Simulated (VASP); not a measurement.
Write the native input for VASP 6.6.1 that does the following.

| Property | Result |
| --- | --- |
| Task | single point |
| Functional | PBEsol |
| Potentials or basis | VASP PAW PBE potentials, release 64 (V_sv, Se) |
| Cutoff | 520 eV |
| k mesh | 5 × 5 × 5 |
| Occupations | gaussian, width 0.05 eV |
| Spin | collinear spin, random start |
| Starting moments | [-1.8, 0.0] μB |
| Hubbard terms | V d U = 4 eV |
| Further INCAR settings | ALGO = Fast; EDIFF = 1e-06; NBANDS = 20 |

The structure of VSe lies in POSCAR:

```
VSe
1.0
    0.0000000000      3.0265211600      3.0265211600
    3.0265211600      0.0000000000      3.0265211600
    3.0265211600      3.0265211600      0.0000000000
V Se
1 1
Direct
    0.0000000000      0.0000000000      0.0000000000
    0.2500000000      0.2500000000      0.2500000000
```

The cell comes from a database or a generator and needn't be the stable form of this composition.

One way to write it, as run:

INCAR

```
SYSTEM = VSe
ALGO     = Fast           ! electronic algorithm
EDIFF    = 1E-6           ! SCF threshold, eV
ENCUT    = 520            ! plane-wave cutoff, eV
GGA      = PS             ! functional
ISIF     = 2              ! what is computed and relaxed
ISMEAR   = 0              ! smearing method
ISPIN    = 2              ! spin polarisation
LASPH    = .True.         ! aspherical terms in the spheres
LCHARG   = .False.        ! write CHGCAR
LDAU     = .True.         ! DFT+U
LDAUJ    = 0 0          
LDAUL    = 2 -1           ! shell
LDAUPRINT= 1            
LDAUTYPE = 2            
LDAUU    = 4 0            ! U, eV
LMAXMIX  = 4              ! l up to which the mixer works
LORBIT   = 11             ! projections on sites
LREAL    = .False.        ! projectors in reciprocal space
LWAVE    = .False.        ! write WAVECAR
MAGMOM   = -1.8 0         ! initial moments
NBANDS   = 20             ! bands
NELM     = 150            ! most SCF steps
PREC     = Accurate       ! precision mode
SIGMA    = 0.05           ! smearing width, eV
```

KPOINTS

```
k-points
0
Gamma
  5 5 5
  0 0 0
```

Potentials or basis: VASP PAW PBE potentials, release 64 (V_sv, Se).

Run with:

```bash
$ cat potpaw_PBE.64/V_sv/POTCAR potpaw_PBE.64/Se/POTCAR > POTCAR
$ mpirun -np 1 vasp_std > vasp.out
```

Results of the run:

- Pressure: -5.5 GPa
- Band gap on the k mesh: none (metal or under the smearing width)
- Net moment: -3.00 μB per cell
- Site moments: V -2.75; Se +0.16 μB
- Valence electrons inside the program's atomic spheres: V 11.28; Se 3.88

Caveat: the PAW data sets were made with another functional, which shifts forces and pressure a little.

Wall time 29 s on 1 thread of Intel(R) Xeon(R) Platinum 8259CL CPU @ 2.50GHz (Skylake/Cascade Lake), with other jobs on the host, peak memory 0.2 GiB.
